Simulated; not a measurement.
Structure search: one Cd3O candidate

These are results of an electronic-structure code, DFT PBE, scalar-relativistic, plane waves, PAW, not measurements. Cutoff 420 eV, Gaussian smearing, Γ-centred meshes. Cell and atoms relax first on a coarse mesh, the cell is then made exact in the group found at 0.06 to 0.08 Å, and last on a converged mesh; the steps can't lower the symmetry of their start. No spin polarisation.

A trial structure of Cd3O was built thus: species swapped into a database cell of Zn3Ag (P-6m2, No. 187), with Cd on the Zn sites and O on the Ag sites. The dimensions are guesses.

```yaml
crystal:
  lattice:
    - [3.07425, 0.00000, 0.00000]
    - [-1.53713, 2.66238, 0.00000]
    - [0.00000, 0.00000, 9.24154]
  atoms:
    - { symbol: Cd, position: [0.66667, 0.33333, 0.50000] }
    - { symbol: Cd, position: [0.33333, 0.66667, 0.25680] }
    - { symbol: Cd, position: [0.33333, 0.66667, 0.74320] }
    - { symbol: O, position: [0.66667, 0.33333, 0.00000] }
```

Energies over the elements count from the elements' standard structures at the same level (O₂ as a molecule), with no fitted energy shifts.

Q: Describe the relaxed structure.

A: The symmetry stays P-6m2 (No. 187). The volume per atom shrinks by 3.0 %, from 18.9 to 18.3 Å³. The shortest distance goes from 2.86 Å (Cd–Cd) to 2.42 Å (Cd–O). The ratio c/a of the conventional cell changes by a factor of 0.78. Conventional cell: a = 3.307 Å, c = 7.748 Å. Around Cd on a site of symmetry -6m2 lie 6 Cd at 3.06 Å and 6 Cd at 3.31 Å; around Cd on a site of symmetry 3m lie 3 O at 2.42 Å, 4 Cd at 2.97–3.06 Å and 6 Cd at 3.31 Å; O has 6 Cd at 2.42 Å.

```xyz
4
Lattice="3.3072 0.0000 0.0000 -1.6536 2.8642 0.0000 0.0000 0.0000 7.7479" Properties=species:S:1:pos:R:3 pbc="T T T"
Cd    1.6536    0.9547    3.8739
Cd    0.0000    1.9094    1.4874
Cd    0.0000    1.9094    6.2605
O     1.6536    0.9547    0.0000
```

Q: Give its energy and gap.

A:

* Energy over the elements: −0.38 eV/atom
* Gap on the 12×12×6 mesh of the 4-atom cell: 0 eV (a metal)

The last run used Gaussian smearing of 0.10 eV. Symmetry constrained the relaxation, so the result can be a saddle point. Another cell of the same search, in P6_3/mcm, lies 17 meV/atom lower, so this cell isn't the stable form at this level.

Wall times, where recorded: PBE single point (2 runs, 4 atoms), 13 to 14 s each; PBE cell relaxation (3 runs, 4 to 8 atoms), 30 to 90 s each. They ran on one thread of AMD EPYC 7R43 (Zen 3). Launch command: `dft run input.yaml --threads 1 --pin off --max-ram 2560MiB --backend cpu --events-out ev --progress --plain --runs-dir out`. The times give a sense of scale, and aren't a controlled comparison. The hosts were shared, so the times are rough. The program was a development build.
